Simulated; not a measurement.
**Levels of theory for GeSi (honeycomb monolayer)**

All numbers come from a PAW code. Note: simulated data, non-magnetic, for a generated structure that need not be the stable one.

A free-standing honeycomb monolayer of GeSi, relaxed with r2SCAN. In-plane lattice: a = 3.910 Å, b = 3.910 Å, γ = 120.0°; thickness between the outer nuclei 0.51 Å. Around Ge lie 3 Si at 2.31 Å; around Si lie 3 Ge at 2.31 Å.

```
Ge Si
1.0
     3.90971    0.00000    0.00000
    -1.95486    3.38591    0.00000
     0.00000    0.00000   24.60000
Ge Si
1 1
Cartesian
  0.0000 2.2573 7.9433
  1.9549 1.1286 8.4567
```
Periodic in the plane only; c spans the vacuum.

Relaxed lattice by functional, symmetry kept:
```json
{"functional": "PBE", "k mesh": "12×12×1", "a (Å)": "3.940", "thickness (Å)": "0.58"}
{"functional": "r2SCAN", "k mesh": "6×6×1", "a (Å)": "3.910", "thickness (Å)": "0.51"}
{"functional": "PBEsol", "k mesh": "6×6×1", "a (Å)": "3.905", "thickness (Å)": "0.56"}
{"functional": "LDA", "k mesh": "6×6×1", "a (Å)": "3.876", "thickness (Å)": "0.54"}
{"functional": "HSE06", "k mesh": "6×6×1", "a (Å)": "3.912", "thickness (Å)": "0.53"}
```

Band edges at fixed r2SCAN geometry:
```
    level       k mesh  gap (eV)    kind  edges  least direct gap (eV)
      LDA      12×12×1      0.04  direct      K                   0.04
      PBE      12×12×1      0.01  direct      K                   0.01
  PBE+SOC      12×12×1      0.01  direct      K                   0.01
   r2SCAN      12×12×1      0.04  direct      K                   0.04
    HSE06        6×6×1      0.02  direct      K                   0.02
HSE06+SOC        6×6×1      0.03  direct      K                   0.03
     PBE0  6×6×1 alone      0.49  direct      K                   0.49
```
All runs use a smearing of 0.02 eV.
Wave cutoffs: 420 eV, 500 eV (r2SCAN).
A mesh marked alone had no extra points solved. Gaps under 0.1 eV (LDA, PBE, PBE+SOC, r2SCAN, HSE06, HSE06+SOC) can't be told from a closed one: the bands may be in normal order or already inverted, which a gap's size doesn't show.

With HSE06 the gap is 0.02 eV and direct, at K. (This is within a few times the smearing of 0.02 eV, so the filling near the edges can be smeared.) Spin-orbit coupling changes the PBE gap by 0.00 eV, to 0.01 eV. Spin-orbit coupling changes the HSE06 gap by +0.02 eV, to 0.03 eV. With so small a gap spin-orbit coupling can invert the bands, which the size of the gap doesn't show: the edges may have crossed and parted again.

Among these functionals the gap stays direct.

Only the levels marked +SOC include spin-orbit coupling.

The meshes of the hybrids are coarse, so their gaps aren't converged to the digits shown.

Timing: 12 timed runs behind this (inputs of 2 atoms) took 4 s to 2.7 min of wall time each (median 34 s), on 2 threads of AMD EPYC 7R13 (Zen 3), plus one NVIDIA H100 GPU for 9 of the runs. For example: LDA single point, 4 s on 2 threads; r2SCAN single point, 9.7 s on 2 threads; r2SCAN relaxation, 17 s on one NVIDIA H100 GPU, with 2 threads; PBEsol relaxation, 41 s on one NVIDIA H100 GPU, with 2 threads; HSE06 single point, 61 s on one NVIDIA H100 GPU, with 2 threads; HSE06 relaxation, 2.7 min on one NVIDIA H100 GPU, with 2 threads. Each time covers all that its run computed. The hosts were shared with other jobs. The program was a development build.
